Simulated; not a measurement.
Input for the program (plane-wave DFT, PAW):

```yaml
crystal:
  lattice:
    - [4.2367668424, 0.0, 0.0]
    - [-2.1183834212, 3.6691477154, 0.0]
    - [0.0, 0.0, 32.0]
  atoms:
    - { symbol: La, position: [0.0, 0.0, 0.5043817462] }
    - { symbol: Te, position: [0.3333333333, 0.6666666667, 0.5600686703] }
    - { symbol: I, position: [0.3333333333, 0.6666666667, 0.4355495835] }
  periodic: [true, true, false]
basis:
  ecutwfc: 420
kpoints:
  mp_grid: { grid: [9, 9, 1] }
  band_path:
    path:
      - [0, 0, 0]
      - [0.5, 0, 0]
      - [0.3333333333333, 0.3333333333333, 0]
      - [0, 0, 0]
    npoints: 8
hamiltonian:
  xc: pbe
  dispersion: d3bj
scf:
  occupations: { method: gaussian, width: 0.02 }
output:
  forces: true
  stress: true
  eigenvalues: true
  write_density: true
  write_potential: true
  elf: true
  volumetric_format: npy
relax:
  adjacent_minimum: "off"
  f_tol: 0.01
  max_steps: 40
```

Launched with
```bash
dft run input.yaml --threads 2 --pin off --max-ram 5632MiB --backend cpu --events-out ev --progress --plain --runs-dir out
```

Theory: DFT PBE+D3(BJ), scalar-relativistic, plane waves, PAW.

From the run's log, abridged (iterations and final results):

```
SCF iter   1: F=—  HF=-20747.733590 eV  |F-HF|=—  |Δ(HF+E_count)|=         —  Δρ=1.51e-3  dr2=2.47e-2  ethr=1.77e-3  ⟨swp⟩=10.8  Hψ=1905  notcnv=0
SCF iter   2: F=—  HF=-20747.731529 eV  |F-HF|=—  |Δ(HF+E_count)|=   2.06e-3  Δρ=8.82e-4  dr2=1.97e-2  ethr=5.62e-5  ⟨swp⟩=5.2  Hψ=884  notcnv=0  defer=12
SCF iter   3: F=—  HF=-20747.730416 eV  |F-HF|=—  |Δ(HF+E_count)|=   1.11e-3  Δρ=5.56e-4  dr2=2.52e-3  ethr=4.47e-5  ⟨swp⟩=4.2  Hψ=506  notcnv=0  defer=12
SCF iter   4: F=—  HF=-20747.731599 eV  |F-HF|=—  |Δ(HF+E_count)|=   1.18e-3  Δρ=2.44e-4  dr2=3.51e-4  ethr=5.73e-6  ⟨swp⟩=3.2  Hψ=526  notcnv=0  defer=12
SCF iter   5: F=—  HF=-20747.731914 eV  |F-HF|=—  |Δ(HF+E_count)|=   3.15e-4  Δρ=7.49e-5  dr2=2.89e-5  ethr=7.98e-7  ⟨swp⟩=2.9  Hψ=546  notcnv=0  defer=12
SCF iter   6: F=—  HF=-20747.731957 eV  |F-HF|=—  |Δ(HF+E_count)|=   4.24e-5  Δρ=2.40e-5  dr2=4.39e-6  ethr=6.58e-8  ⟨swp⟩=3.3  Hψ=666  notcnv=0  defer=12
SCF iter   7: F=-20747.731960 eV  HF=-20747.731959 eV  |F-HF|=3.16e-7  |Δ(HF+E_count)|=   2.72e-6  Δρ=7.54e-6  dr2=3.19e-7  ethr=5.68e-9  ⟨swp⟩=25.2  Hψ=3957  notcnv=0
SCF 1 converged in 7 iterations: F = -20747.731960 eV  dr2 = 3.19e-7
  Residual-converged pass: ⟨swp⟩=1.0  Hψ=372  notcnv=0  max |occ|·‖R‖ = 7.0e-9 eV (tolerance 1.0e-8 eV)  dr2=3.19e-7  dr2_onsite=5.63e-8  max |Δocc| = 0.0e0
relax step   1: F+E_penalty+E_count = -20747.73195957 eV  Δ(F+E_penalty+E_count) = +0.000e0 eV  max|allowed force component| = 6.251e-1 eV/Å  Δτ_max = 0.0000 Å  (7 SCF iters, dr2 threshold 2.50e-6 eV, accepted)
Initial density: handed on by an earlier stage of this run
Initial wavefunctions: those handed on with the density
SCF iter   1: F=—  HF=-20747.755912 eV  |F-HF|=—  |Δ(HF+E_count)|=         —  Δρ=2.02e-3  dr2=1.32e-1  ethr=3.22e-4  ⟨swp⟩=2.8  Hψ=1334  notcnv=0  defer=12
SCF iter   2: F=—  HF=-20747.763759 eV  |F-HF|=—  |Δ(HF+E_count)|=   7.85e-3  Δρ=2.08e-3  dr2=2.25e-1  ethr=3.00e-4  ⟨swp⟩=6.8  Hψ=657  notcnv=0  defer=13
SCF iter   3: F=—  HF=-20747.740568 eV  |F-HF|=—  |Δ(HF+E_count)|=   2.32e-2  Δρ=7.39e-4  dr2=3.45e-3  ethr=3.00e-4  ⟨swp⟩=3.8  Hψ=589  notcnv=0  defer=12
   ...
SCF 5 converged in 5 iterations: F = -20747.762842 eV  dr2 = 1.29e-8
relax step   5: F+E_penalty+E_count = -20747.76284222 eV  Δ(F+E_penalty+E_count) = -4.139e-5 eV  max|allowed force component| = 1.179e-3 eV/Å  Δτ_max = 0.0027 Å  (5 SCF iters, accepted)
WARN: The input density's exchange-correlation potential varies sharply where the density is thin. Do not read a vacuum level from v_tot or v_xc, or from such a field of the output density. On a cell that repeats whose density bears no net charge and no dipole along the vacuum's axis use v_es (v_loc + v_h of the components); under efield.dipole_correction with no amplitude use v_es + v_field, which holds any external_charges[].barrier, or the levels of the report's work_function block, which leave it out; under a non-zero efield.amplitude the vacuum is tilted and has no level; on a cell that repeats and bears such a dipole with no correction it is tilted too, and efield.dipole_correction wit ...
SCF converged after 5 iterations
Free energy (F): -20747.762842 eV
Harris-Foulkes:  -20747.762842 eV  (|F-HF|=2.31e-8)
Internal energy: -20747.762842 eV  (E = F + TS)
E sigma→0 (E₀):  -20747.762842 eV
Fermi energy:    -5.044206 eV
--- Per-component energies (eV) ---
  E_band       = -1266.830959
  E_kinetic    = 562.407276
  E_local      = -69832.813660  (includes V_loc(G=0)·N_el)
  E_nonlocal   = -304.119429
  E_hartree    = 34775.161541
  E_xc         = -392.065645
  E_vxc        = -380.708933  (∫ρ·V_xc dr)
  E_paw        = -14896.258037  (= ΣΔE_a)
  E_vpaw       = -861.931310  (= ΣTr[D̂ρ^β])
  E_aug_tail   = -0.000197  (compensation charges beyond the density's cutoff)
  E_ewald      = 29340.713144
  E_disp       = -0.787835  (pairwise vdW)
  E_smearing   =  0.000000  (= −TS)
--- Forces (eV/Å), atoms counted from 1 ---
  atom   1  La     0.00000000     0.00000000     0.00021002
  atom   2  Te     0.00000000     0.00000000     0.00094857
  atom   3  I      0.00000000     0.00000000    -0.00118961
--- 2D stress c σ (N/m, compression-positive) ---
        1.846278       0.000000       0.000000
        0.000000       1.846278       0.000000
        0.000000       0.000000       0.000000
  P = ½ c Tr σ = 1.8463 N/m
--- Band table (eV; the first three rows of 12) ---
  k-point 0: bands = ["-50.2538", "-50.2538", "-50.2528", "-50.2469", "-50.2469", "-40.6206", "-40.6206", "-40.6161", "-40.5995", "-40.5995", "-37.7712", "-21.7148", "-21.3609", "-21.3609", "-18.0013", "-14.9939", "-8.7962", "-7.1251", "-7.1251", "-6.6987", "-5.8946", "-5.8946", "-3.7026", "-3.3478", "-3.1034", "-3.1034", "-2.9395"]
  k-point 1: bands = ["-50.2538", "-50.2538", "-50.2528", "-50.2469", "-50.2468", "-40.6210", "-40.6206", "-40.6159", "-40.5996", "-40.5993", "-37.7667", "-21.6909", "-21.4284", "-21.3728", "-17.9623", "-14.9570", "-8.7109", "-7.4428", "-7.1719", "-6.7381", "-6.0570", "-5.9095", "-3.7182", "-3.2725", "-3.1268", "-3.1208", "-2.9547"]
  k-point 2: bands = ["-50.2539", "-50.2538", "-50.2527", "-50.2469", "-50.2467", "-40.6219", "-40.6206", "-40.6156", "-40.5996", "-40.5988", "-37.7553", "-21.6309", "-21.5888", "-21.4028", "-17.8724", "-14.8623", "-8.5343", "-8.0798", "-7.3087", "-6.9386", "-6.2528", "-5.9241", "-3.9892", "-3.2074", "-3.1696", "-3.0698", "-2.9885"]
--- Relaxed structure (5 steps of the walk, 5 accepted, 0 SCFs on fresh bases) ---
  F+E_penalty+E_count = -20747.76284222 eV   max|allowed force component| = 1.179e-3 eV/Å
  cell:  # Å, volume = 497.4503 Å³
    - [4.23676684, 0.0, 0.0]
    - [-2.11838342, 3.66914771, 0.0]
    - [0.0, 0.0, 32.0]
  atoms:
    - { symbol: La, position: [0.0, 0.0, 0.50398446] }
    - { symbol: Te, position: [0.33333333, 0.66666666, 0.56223023] }
    - { symbol: I, position: [0.33333333, 0.66666666, 0.43378530] }
```

The relaxation met its thresholds.

It took 58 s on 2 threads of Arm Neoverse V1, with other jobs on the host, peak memory 0.73 GiB.

Spin-orbit coupling is left out, which matters for the bands of heavy elements. Empty f levels come out too low without a Hubbard U and can form the conduction band's edge or flat bands above it. The sheet is a generated trial structure of the 1H type, which may not exist.
